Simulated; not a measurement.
# TaN/AlN/RuAl: conductance against the thickness of the layer, part 2 of 3

Aim: the conductance of TaN/AlN/RuAl junctions as the barrier thickens. The lower electrode is TaN rock salt(001), the upper one RuAl B2(001); the barrier is AlN zinc blende(001) (N and Al faces). In the first transport cell, after relaxation, the nearest pair of electrode and barrier is Ta–N at 2.21 Å, at a slant, at the lower face and Al–Al at 2.85 Å, at a slant, at the upper one. All share a net of side 3.118 Å, which strains the lower electrode by -0.2 %, the upper one by +3.9 % and the barrier by +0.2 %, against typed lattice constants near PBE's. The first steps treat the bulk electrodes alone.

PBE DFT, plane waves, PAW files (the session's first sound run).

So far, transmission at the Fermi level (a spin, zone mean): step 5 (transmission over a wide range of energy) 5.0e-4. Also channels of the lower lead: step 5 1.94.

### 6. Conductance on a fine mesh, atomic planes in the barrier 4, gap between the electrodes 7.05 Å

System of this step: TaN/AlN/RuAl. The cell holds 43 atoms: 14 N, 12 Ta, 10 Al and 7 Ru. Cell: a = 3.118 Å, b = 3.118 Å, c = 65.498 Å, α = 90.0°, β = 90.0°, γ = 90.0°. Regions: left electrode, 24 atoms (12 N and 12 Ta); barrier, 4 atoms (2 N and 2 Al); right electrode, 15 atoms (8 Al and 7 Ru). Vacuum lies along c.

The conductance needs T(E) within ten thermal energies of the Fermi level, on steps under 1.5 kT, and a finer mesh (26×26), since the current can rest on few wavevectors.

input.yaml reads:

```yaml
crystal:
  lattice:
    - [3.118, 0.0, 0.0]
    - [0.0, 3.118, 0.0]
    - [0.0, 0.0, 65.4984870747]
  atoms:
    - { symbol: "N", position: [0.5, 0.5, 0.1068726976] }
    - { symbol: Ta, position: [0.0, 0.0, 0.1068726976] }
    - { symbol: "N", position: [0.0, 0.0, 0.1406274884] }
    - { symbol: Ta, position: [0.5, 0.5, 0.1406274884] }
    - { symbol: "N", position: [0.5, 0.5, 0.1743822791] }
    - { symbol: Ta, position: [0.0, 0.0, 0.1743822791] }
    - { symbol: "N", position: [0.0, 0.0, 0.2081370699] }
    - { symbol: Ta, position: [0.5, 0.5, 0.2081370699] }
    - { symbol: "N", position: [0.5, 0.5, 0.2418918607] }
    - { symbol: Ta, position: [0.0, 0.0, 0.2418918607] }
    - { symbol: "N", position: [0.0, 0.0, 0.2756466515] }
    - { symbol: Ta, position: [0.5, 0.5, 0.2756466515] }
    - { symbol: "N", position: [0.5, 0.5, 0.3094014423] }
    - { symbol: Ta, position: [0.0, 0.0, 0.3094014423] }
    - { symbol: "N", position: [0.0, 0.0, 0.3431562331] }
    - { symbol: Ta, position: [0.5, 0.5, 0.3431562331] }
    - { symbol: "N", position: [0.5, 0.5, 0.3769110239] }
    - { symbol: Ta, position: [0.0, 0.0, 0.3769110239] }
    - { symbol: "N", position: [0.0, 0.0, 0.4106658147] }
    - { symbol: Ta, position: [0.5, 0.5, 0.4106658147] }
    - { symbol: "N", position: [0.5, 0.5, 0.4444206055] }
    - { symbol: Ta, position: [0.0, 0.0, 0.4444206055] }
    - { symbol: "N", position: [0.0, 0.0, 0.4745435437] }
    - { symbol: Ta, position: [0.5, 0.5, 0.4834611977] }
    - { symbol: "N", position: [0.5, 0.0, 0.5074027649] }
    - { symbol: Al, position: [0.5, 0.5, 0.5250932237] }
    - { symbol: "N", position: [0.0, 0.5, 0.5419725469] }
    - { symbol: Al, position: [0.0, 0.0, 0.5592188027] }
    - { symbol: Al, position: [0.5, 0.5, 0.5866860762] }
    - { symbol: Ru, position: [0.0, 0.0, 0.6041796902] }
    - { symbol: Al, position: [0.5, 0.5, 0.6264064296] }
    - { symbol: Ru, position: [0.0, 0.0, 0.648633169] }
    - { symbol: Al, position: [0.5, 0.5, 0.6708599084] }
    - { symbol: Ru, position: [0.0, 0.0, 0.6930866478] }
    - { symbol: Al, position: [0.5, 0.5, 0.7153133872] }
    - { symbol: Ru, position: [0.0, 0.0, 0.7375401266] }
    - { symbol: Al, position: [0.5, 0.5, 0.759766866] }
    - { symbol: Ru, position: [0.0, 0.0, 0.7819936054] }
    - { symbol: Al, position: [0.5, 0.5, 0.8042203448] }
    - { symbol: Ru, position: [0.0, 0.0, 0.8264470842] }
    - { symbol: Al, position: [0.5, 0.5, 0.8486738236] }
    - { symbol: Ru, position: [0.0, 0.0, 0.870900563] }
    - { symbol: Al, position: [0.5, 0.5, 0.8931273024] }
kpoints:
  mp_grid: { grid: [10, 10, 1] }
scf:
  occupations: { method: fermi_dirac, width: 0.1 }
  max_iter: 150
hamiltonian:
  xc: pbe
output:
  transmission:
    kmesh: [26, 26]
    e_range: [-0.26, 0.27]
    de: 0.0375
    leads: [[10, 12], [35, 37]]
```

Started as:

```bash
$ dft run input.yaml --threads 4 --pin off --max-ram 12288MiB --backend cpu --events-out ev --progress --plain --runs-dir out
```

Run time: 13 min. Hardware: 4 threads of Arm Neoverse V2, shared host; peak memory 5.3 GiB.

This step gave:

```yaml
free_energy: -171118.7968 eV
fermi_energy: 13.58 eV
transmission_at_the_fermi_level_a_spin_zone_mean: 0.02040
channels_of_the_lower_lead: 1.805
channels_of_the_upper_lead: 1.580
potential_step_in_the_lower_lead: 7.3 meV
ballistic_conductance_of_the_lower_lead: 1.46e15 S/m²
ballistic_conductance_of_the_upper_lead: 1.26e15 S/m²
junction_conductance: 1.73e13 S/m²
error_estimates_by_source_in_the_log_s_order: 2.1, 0.1, 17.7, 12.9, 2 %
resistance_area_product_beyond_the_leads: 0.05711 Ω um²
```

One spin. Table of transmission, zone mean by energy, zero at the Fermi level:

| energy (eV) | transmission, zone mean |
| --- | --- |
| -0.260 | 0.0345 |
| -0.223 | 0.0319 |
| -0.185 | 0.0289 |
| -0.147 | 0.0262 |
| -0.110 | 0.0227 |
| -0.072 | 0.0203 |
| -0.035 | 0.0229 |
| 0.003 | 0.0204 |
| 0.040 | 0.0200 |
| 0.077 | 0.0181 |
| 0.115 | 0.0202 |
| 0.152 | 0.0203 |
| 0.190 | 0.0201 |
| 0.228 | 0.0289 |
| 0.265 | 0.0243 |

One spin. Table of open channels, zone mean by energy, zero at the Fermi level:

| energy (eV) | lower lead | upper lead |
| --- | --- | --- |
| -0.260 | 1.78 | 2.00 |
| -0.223 | 1.84 | 1.95 |
| -0.185 | 1.83 | 1.87 |
| -0.147 | 1.80 | 1.83 |
| -0.110 | 1.80 | 1.77 |
| -0.072 | 1.82 | 1.72 |
| -0.035 | 1.82 | 1.63 |
| 0.003 | 1.80 | 1.58 |
| 0.040 | 1.84 | 1.51 |
| 0.077 | 1.84 | 1.43 |
| 0.115 | 1.87 | 1.38 |
| 0.152 | 1.85 | 1.31 |
| 0.190 | 1.91 | 1.22 |
| 0.228 | 1.96 | 1.15 |
| 0.265 | 1.94 | 1.05 |

Transmission over k1 and k2. At 0.0025 eV from the Fermi level; zeros and values more than six decades under the largest are shown at that floor.

log10 of the mean of each cell. Values, 12 rows by 16 columns:
```
-1.5 -1.4 -1.7 -1.5 -1.2 -1.2 -1.0 -4.2 -5.0 -1.6 -1.0 -1.2 -1.3 -1.9 -1.5 -1.4
-1.7 -1.5 -1.6 -1.1 -1.0 -1.2 -2.0 -3.9 -4.5 -3.6 -1.5 -1.1 -1.0 -1.3 -1.4 -1.6
-1.7 -1.3 -1.6 -1.8 -1.8 -2.4 -3.9 -5.1 -4.9 -5.2 -3.4 -2.0 -1.7 -1.9 -1.4 -1.4
-2.2 -2.2 -2.2 -2.2 -2.4 -4.8 -4.1 -4.4 -4.6 -4.2 -4.2 -3.0 -2.2 -2.2 -2.2 -2.2
-2.3 -2.4 -2.6 -2.1 -2.2 -4.7 -3.0 -2.8 -3.2 -2.9 -3.3 -3.6 -1.9 -2.7 -2.5 -2.3
-5.1 -5.1 -4.4 -2.9 -2.9 -4.8 -1.4 -1.2 -3.4 -1.0 -2.3 -3.2 -3.0 -3.0 -4.7 -5.3
-3.3 -3.3 -3.7 -2.6 -2.6 -4.6 -2.0 -1.9 -3.0 -1.7 -2.7 -3.1 -2.5 -3.0 -3.5 -3.3
-2.0 -2.1 -2.2 -2.0 -2.2 -4.7 -3.6 -3.7 -4.2 -3.6 -3.8 -4.3 -1.9 -2.2 -2.2 -2.1
-1.9 -1.9 -2.0 -2.4 -2.2 -4.7 -4.6 -4.7 -4.7 -4.7 -4.5 -2.7 -2.2 -2.4 -1.9 -1.9
-2.0 -1.3 -1.5 -1.4 -1.3 -1.6 -2.8 -4.6 -5.0 -4.4 -2.3 -1.4 -1.3 -1.6 -1.3 -1.5
-1.5 -1.5 -1.8 -1.2 -1.1 -1.1 -1.1 -3.9 -4.5 -1.8 -1.0 -1.1 -1.1 -1.4 -1.6 -1.5
-1.6 -1.2 -1.4 -1.7 -1.2 -1.2 -1.5 -4.4 -5.9 -2.2 -1.3 -1.2 -1.3 -2.8 -1.2 -1.3
```
Columns: k1 (b1) from -0.5 to 0.462; rows upwards: k2 (b2) from -0.5 to 0.462.

G = 1.7e13 S/m² (1/G = 0.0579 Ω µm²). The largest error estimate is 18 %, from the mesh across the current. In the worse lead the potential repeats within 9.2 meV, which the program lets pass, though it still puts 13 % of error on the junction's conductance through them. By hand, Landauer's formula with T at one energy: G = (e²/h) ΣT / A = 3.874e-5 S × 0.0408 / 9.722 Å² = 1.6e13 S/m², with T summed over both spins. The printed value averages T over the Fermi window and is 1.1 times this.

### 7. Conductance, atomic planes in the barrier 6, gap between the electrodes 9.25 Å

System of this step: TaN/AlN/RuAl. The cell holds 45 atoms: 15 N, 12 Ta, 11 Al and 7 Ru. Its edges and angles: a = 3.118 Å, b = 3.118 Å, c = 67.699 Å, α = 90.0°, β = 90.0°, γ = 90.0°. Regions: left electrode, 24 atoms (12 N and 12 Ta); barrier, 6 atoms (3 N and 3 Al); right electrode, 15 atoms (8 Al and 7 Ru). Vacuum lies along c.

Barrier layers are added or taken out in the middle, and the relaxed faces stay.

input.yaml reads:

```yaml
crystal:
  lattice:
    - [3.118, 0.0, 0.0]
    - [0.0, 3.118, 0.0]
    - [0.0, 0.0, 67.6986362855]
  atoms:
    - { symbol: "N", position: [0.5, 0.5, 0.103399424] }
    - { symbol: Ta, position: [0.0, 0.0, 0.103399424] }
    - { symbol: "N", position: [0.0, 0.0, 0.1360572123] }
    - { symbol: Ta, position: [0.5, 0.5, 0.1360572123] }
    - { symbol: "N", position: [0.5, 0.5, 0.1687150005] }
    - { symbol: Ta, position: [0.0, 0.0, 0.1687150005] }
    - { symbol: "N", position: [0.0, 0.0, 0.2013727888] }
    - { symbol: Ta, position: [0.5, 0.5, 0.2013727888] }
    - { symbol: "N", position: [0.5, 0.5, 0.234030577] }
    - { symbol: Ta, position: [0.0, 0.0, 0.234030577] }
    - { symbol: "N", position: [0.0, 0.0, 0.2666883653] }
    - { symbol: Ta, position: [0.5, 0.5, 0.2666883653] }
    - { symbol: "N", position: [0.5, 0.5, 0.2993461535] }
    - { symbol: Ta, position: [0.0, 0.0, 0.2993461535] }
    - { symbol: "N", position: [0.0, 0.0, 0.3320039418] }
    - { symbol: Ta, position: [0.5, 0.5, 0.3320039418] }
    - { symbol: "N", position: [0.5, 0.5, 0.36466173] }
    - { symbol: Ta, position: [0.0, 0.0, 0.36466173] }
    - { symbol: "N", position: [0.0, 0.0, 0.3973195182] }
    - { symbol: Ta, position: [0.5, 0.5, 0.3973195182] }
    - { symbol: "N", position: [0.5, 0.5, 0.4299773065] }
    - { symbol: Ta, position: [0.0, 0.0, 0.4299773065] }
    - { symbol: "N", position: [0.0, 0.0, 0.4591212744] }
    - { symbol: Ta, position: [0.5, 0.5, 0.467749112] }
    - { symbol: "N", position: [0.5, 0.0, 0.4909125983] }
    - { symbol: Al, position: [0.5, 0.5, 0.508028132] }
    - { symbol: "N", position: [0.0, 0.5, 0.5243588912] }
    - { symbol: Al, position: [0.0, 0.0, 0.5404670485] }
    - { symbol: "N", position: [0.5, 0.0, 0.5566702282] }
    - { symbol: Al, position: [0.5, 0.5, 0.5735438239] }
    - { symbol: Al, position: [0.0, 0.0, 0.6001184339] }
    - { symbol: Ru, position: [0.5, 0.5, 0.6170435201] }
    - { symbol: Al, position: [0.0, 0.0, 0.638547909] }
    - { symbol: Ru, position: [0.5, 0.5, 0.6600522979] }
    - { symbol: Al, position: [0.0, 0.0, 0.6815566868] }
    - { symbol: Ru, position: [0.5, 0.5, 0.7030610758] }
    - { symbol: Al, position: [0.0, 0.0, 0.7245654647] }
    - { symbol: Ru, position: [0.5, 0.5, 0.7460698536] }
    - { symbol: Al, position: [0.0, 0.0, 0.7675742425] }
    - { symbol: Ru, position: [0.5, 0.5, 0.7890786314] }
    - { symbol: Al, position: [0.0, 0.0, 0.8105830203] }
    - { symbol: Ru, position: [0.5, 0.5, 0.8320874092] }
    - { symbol: Al, position: [0.0, 0.0, 0.8535917981] }
    - { symbol: Ru, position: [0.5, 0.5, 0.8750961871] }
    - { symbol: Al, position: [0.0, 0.0, 0.896600576] }
kpoints:
  mp_grid: { grid: [10, 10, 1] }
scf:
  occupations: { method: fermi_dirac, width: 0.1 }
  max_iter: 150
hamiltonian:
  xc: pbe
output:
  transmission:
    kmesh: [26, 26]
    e_range: [-0.26, 0.27]
    de: 0.0375
    leads: [[10, 12], [37, 39]]
```

Wall time 14 min (4 threads); peak memory 5.6 GiB.

This step gave:

```
free energy                                         : -172042.9928 eV
Fermi energy                                        : 13.43 eV
transmission at the Fermi level (a spin, zone mean) : 0.008841
potential step in the lower lead                    : 7.4 meV
junction conductance                                : 4.10e12 S/m²
error estimates by source, in the log's order       : 1.5, 0.2, 30.4, 21.9, 12 %
resistance-area product beyond the leads            : 0.2433 Ω um²
```

One spin. Table of transmission, zone mean by energy, zero at the Fermi level:

| energy (eV) | transmission, zone mean |
| --- | --- |
| -0.260 | 0.00616 |
| -0.223 | 0.00490 |
| -0.185 | 0.00478 |
| -0.147 | 0.00363 |
| -0.110 | 0.00322 |
| -0.072 | 0.00312 |
| -0.035 | 0.00358 |
| 0.003 | 0.00884 |
| 0.040 | 0.00740 |
| 0.077 | 0.00536 |
| 0.115 | 0.00620 |
| 0.152 | 0.0103 |
| 0.190 | 0.00503 |
| 0.228 | 0.00734 |
| 0.265 | 0.00446 |

One spin. Table of open channels, zone mean by energy, zero at the Fermi level:

| energy (eV) | lower lead | upper lead |
| --- | --- | --- |
| -0.260 | 1.78 | 2.00 |
| -0.223 | 1.84 | 1.95 |
| -0.185 | 1.83 | 1.87 |
| -0.147 | 1.80 | 1.83 |
| -0.110 | 1.80 | 1.77 |
| -0.072 | 1.80 | 1.72 |
| -0.035 | 1.81 | 1.63 |
| 0.003 | 1.80 | 1.58 |
| 0.040 | 1.84 | 1.51 |
| 0.077 | 1.84 | 1.43 |
| 0.115 | 1.87 | 1.38 |
| 0.152 | 1.85 | 1.31 |
| 0.190 | 1.91 | 1.22 |
| 0.228 | 1.96 | 1.15 |
| 0.265 | 1.94 | 1.05 |

Transmission over k1 and k2. At 0.0025 eV from the Fermi level; zeros and values more than six decades under the largest are shown at that floor.

log10 of the mean of each cell; the least values stand at a floor. Values, 12 rows by 16 columns:
```
-1.9 -1.7 -1.9 -2.6 -2.8 -2.5 -1.1 -1.1 -5.6 -0.9 -1.8 -2.7 -2.8 -2.7 -1.7 -1.7
-3.0 -2.6 -2.2 -2.4 -2.5 -2.3 -3.0 -5.2 -6.3 -4.1 -2.5 -2.4 -2.5 -2.2 -2.3 -2.8
-2.3 -2.0 -1.7 -2.1 -3.1 -3.1 -4.2 -5.7 -6.3 -5.5 -3.6 -3.1 -2.8 -1.8 -1.8 -2.2
-3.3 -3.2 -2.8 -2.6 -3.5 -5.0 -5.3 -5.5 -5.9 -5.4 -5.2 -4.4 -3.1 -2.5 -2.9 -3.3
-4.2 -4.3 -4.2 -3.2 -3.8 -5.0 -3.9 -3.5 -3.8 -3.7 -4.2 -4.5 -3.5 -3.3 -4.2 -4.3
-6.3 -6.3 -6.2 -6.1 -5.3 -6.3 -1.3 -1.1 -4.2 -0.9 -2.7 -5.6 -5.5 -6.3 -6.3 -6.3
-5.0 -5.1 -5.4 -4.8 -4.4 -5.7 -1.3 -1.1 -3.7 -0.9 -3.3 -4.9 -4.4 -6.0 -5.2 -5.1
-4.0 -4.1 -3.7 -2.7 -3.6 -4.8 -4.8 -4.9 -5.3 -4.8 -4.9 -4.4 -3.2 -2.8 -3.9 -4.1
-2.5 -2.4 -2.1 -2.3 -3.3 -4.2 -5.3 -5.5 -6.0 -5.4 -5.3 -3.9 -2.9 -2.1 -2.2 -2.5
-2.6 -2.1 -1.7 -2.2 -2.7 -2.6 -3.5 -6.0 -6.3 -5.7 -2.9 -2.6 -2.7 -1.9 -1.8 -2.4
-2.6 -2.4 -2.3 -2.4 -2.5 -2.4 -1.3 -1.2 -5.6 -0.9 -2.3 -2.5 -2.5 -2.4 -2.2 -2.5
-1.7 -1.5 -1.8 -3.3 -2.9 -2.4 -1.6 -1.9 -6.3 -1.6 -1.8 -2.6 -3.0 -3.6 -1.5 -1.6
```
Columns: k1 (b1) from -0.5 to 0.462; rows upwards: k2 (b2) from -0.5 to 0.462.

G = 4.1e12 S/m² (1/G = 0.244 Ω µm²), 0.24 times the step before of this kind. The largest error estimate is 30 %, from the mesh across the current. In the worse lead the potential repeats within 9.2 meV, which the program lets pass, though it still puts 22 % of error on the junction's conductance through them.

### 8. Conductance, 47 atoms

System of this step: TaN/AlN/RuAl. The cell holds 47 atoms: 16 N, 12 Ta, 12 Al and 7 Ru. Cell: a = 3.118 Å, b = 3.118 Å, c = 69.899 Å, α = 90.0°, β = 90.0°, γ = 90.0°. Regions: left electrode, 24 atoms (12 N and 12 Ta); barrier, 8 atoms (4 N and 4 Al); right electrode, 15 atoms (8 Al and 7 Ru). Vacuum lies along c.

input.yaml reads:

```yaml
crystal:
  lattice:
    - [3.118, 0.0, 0.0]
    - [0.0, 3.118, 0.0]
    - [0.0, 0.0, 69.8987854963]
  atoms:
    - { symbol: "N", position: [0.5, 0.5, 0.1001448015] }
    - { symbol: Ta, position: [0.0, 0.0, 0.1001448015] }
    - { symbol: "N", position: [0.0, 0.0, 0.1317746462] }
    - { symbol: Ta, position: [0.5, 0.5, 0.1317746462] }
    - { symbol: "N", position: [0.5, 0.5, 0.1634044909] }
    - { symbol: Ta, position: [0.0, 0.0, 0.1634044909] }
    - { symbol: "N", position: [0.0, 0.0, 0.1950343355] }
    - { symbol: Ta, position: [0.5, 0.5, 0.1950343355] }
    - { symbol: "N", position: [0.5, 0.5, 0.2266641802] }
    - { symbol: Ta, position: [0.0, 0.0, 0.2266641802] }
    - { symbol: "N", position: [0.0, 0.0, 0.2582940249] }
    - { symbol: Ta, position: [0.5, 0.5, 0.2582940249] }
    - { symbol: "N", position: [0.5, 0.5, 0.2899238696] }
    - { symbol: Ta, position: [0.0, 0.0, 0.2899238696] }
    - { symbol: "N", position: [0.0, 0.0, 0.3215537143] }
    - { symbol: Ta, position: [0.5, 0.5, 0.3215537143] }
    - { symbol: "N", position: [0.5, 0.5, 0.3531835589] }
    - { symbol: Ta, position: [0.0, 0.0, 0.3531835589] }
    - { symbol: "N", position: [0.0, 0.0, 0.3848134036] }
    - { symbol: Ta, position: [0.5, 0.5, 0.3848134036] }
    - { symbol: "N", position: [0.5, 0.5, 0.4164432483] }
    - { symbol: Ta, position: [0.0, 0.0, 0.4164432483] }
    - { symbol: "N", position: [0.0, 0.0, 0.4446698744] }
    - { symbol: Ta, position: [0.5, 0.5, 0.4530261403] }
    - { symbol: "N", position: [0.5, 0.0, 0.4754605277] }
    - { symbol: Al, position: [0.5, 0.5, 0.4920373292] }
    - { symbol: "N", position: [0.0, 0.5, 0.5078540579] }
    - { symbol: Al, position: [0.0, 0.0, 0.5234551914] }
    - { symbol: "N", position: [0.5, 0.0, 0.5392891099] }
    - { symbol: Al, position: [0.5, 0.5, 0.5549314065] }
    - { symbol: "N", position: [0.0, 0.5, 0.5706245715] }
    - { symbol: Al, position: [0.0, 0.0, 0.5869670503] }
    - { symbol: Al, position: [0.5, 0.5, 0.6127051921] }
    - { symbol: Ru, position: [0.0, 0.0, 0.6290975407] }
    - { symbol: Al, position: [0.5, 0.5, 0.6499250528] }
    - { symbol: Ru, position: [0.0, 0.0, 0.6707525649] }
    - { symbol: Al, position: [0.5, 0.5, 0.6915800771] }
    - { symbol: Ru, position: [0.0, 0.0, 0.7124075892] }
    - { symbol: Al, position: [0.5, 0.5, 0.7332351014] }
    - { symbol: Ru, position: [0.0, 0.0, 0.7540626135] }
    - { symbol: Al, position: [0.5, 0.5, 0.7748901256] }
    - { symbol: Ru, position: [0.0, 0.0, 0.7957176378] }
    - { symbol: Al, position: [0.5, 0.5, 0.8165451499] }
    - { symbol: Ru, position: [0.0, 0.0, 0.8373726621] }
    - { symbol: Al, position: [0.5, 0.5, 0.8582001742] }
    - { symbol: Ru, position: [0.0, 0.0, 0.8790276863] }
    - { symbol: Al, position: [0.5, 0.5, 0.8998551985] }
kpoints:
  mp_grid: { grid: [10, 10, 1] }
scf:
  occupations: { method: fermi_dirac, width: 0.1 }
  max_iter: 150
hamiltonian:
  xc: pbe
output:
  transmission:
    kmesh: [26, 26]
    e_range: [-0.26, 0.27]
    de: 0.0375
    leads: [[10, 12], [39, 41]]
```

Run time: 15 min. Hardware: 4 threads; peak memory 5.9 GiB; 45 min of CPU time.

One spin. The transmission, zone mean by energy, zero at the Fermi level:

| energy (eV) | transmission, zone mean |
| --- | --- |
| -0.260 | 9.6e-4 |
| -0.223 | 7.5e-4 |
| -0.185 | 0.00286 |
| -0.147 | 4.9e-4 |
| -0.110 | 4.0e-4 |
| -0.072 | 4.4e-4 |
| -0.035 | 5.1e-4 |
| 0.003 | 0.00159 |
| 0.040 | 0.00114 |
| 0.077 | 6.8e-4 |
| 0.115 | 8.5e-4 |
| 0.152 | 6.6e-4 |
| 0.190 | 6.8e-4 |
| 0.228 | 6.4e-4 |
| 0.265 | 3.9e-4 |

G = 7.4e11 S/m² (1/G = 1.35 Ω µm²), 0.18 times the step before of this kind. The largest error estimate is 47 %, from the mesh across the current. In the worse lead the potential repeats within 9.2 meV, which the program lets pass, though it still puts 21 % of error on the junction's conductance through them.

(Part 2 of 3 ends here.)

[Logs are printed without paths, hosts, clocks, repeated set-up lines and the standing remarks that a program may print on its own settings, such as how far it seeks lower states.]

[Hosts, paths, dates, database ids (printed as entryN), source tags and the programs' standing remarks are cut or masked in the printed files.]
